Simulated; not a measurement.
## P started in the widest void in zincblende BP, 65 atoms, charge 0

All numbers come from an electronic-structure code (PAW, plane waves, no spin–orbit coupling) at the single k point (¼, ¼, ¼) without its symmetry partners. The atoms were relaxed with PBEsol in a fixed cell; other functionals are single points on those atoms unless said otherwise. The valence top and gap of the host come from its small cell on a dense mesh, with the band extrema sought between the mesh points, lined up by the mean potential, PBEsol gap 1.11 eV, r²SCAN gap 1.39 eV.

Cell: a = 9.040 Å, b = 9.040 Å, c = 9.040 Å, α = 90.00°, β = 90.00°, γ = 90.00°.

Nearest atoms after relaxation, from the placed atom (for vacancies from the middle of the vacant sites): B at 1.78 Å, P at 2.03 Å, B at 2.19 Å, P at 2.38 Å, P at 2.41 Å, B at 2.52 Å, B at 2.54 Å, P at 2.67 Å.

Chemical potentials μ are those of reference phases of the elements at zero temperature by the same functional (the usual solids, diamond for C, grey Sn, and the molecules H2, N2, O2, F2, Cl2, Br2 and S8).

```
functional  E(defect) − E(host) − Σ nμ + q·E_VBM (eV)  monopole (eV)  alignment (eV)  formation energy at E_F = VBM (eV)  moment (μB)             wall time, shared host
    PBEsol                                       7.43           0.00            0.00                                7.43          1.0  16 s on NVIDIA GB300 (relaxation)
```

(1) Estimate the formation energy and moment that r²SCAN gives on these atoms.

r²SCAN one-electron levels near the gap (the ten most localised at most), from the host's valence top:

```csv
level (eV),spin,filling,atoms sharing it,element of the atom with most weight
-0.29,down,1.00,41.8,spread
0.28,up,1.00,13.2,P
0.35,down,1.00,12.8,P
0.46,up,1.00,9.4,P
1.27,down,0.00,12.7,P
```

All elements are taken at their own reference at once; growth conditions shift these energies, within the limits that competing phases set.

One k point and a cell of this size can leave errors of several tenths of an eV in such numbers.

Answers

(1) 8.44 eV at E_F = VBM, moment 1.0 μB.
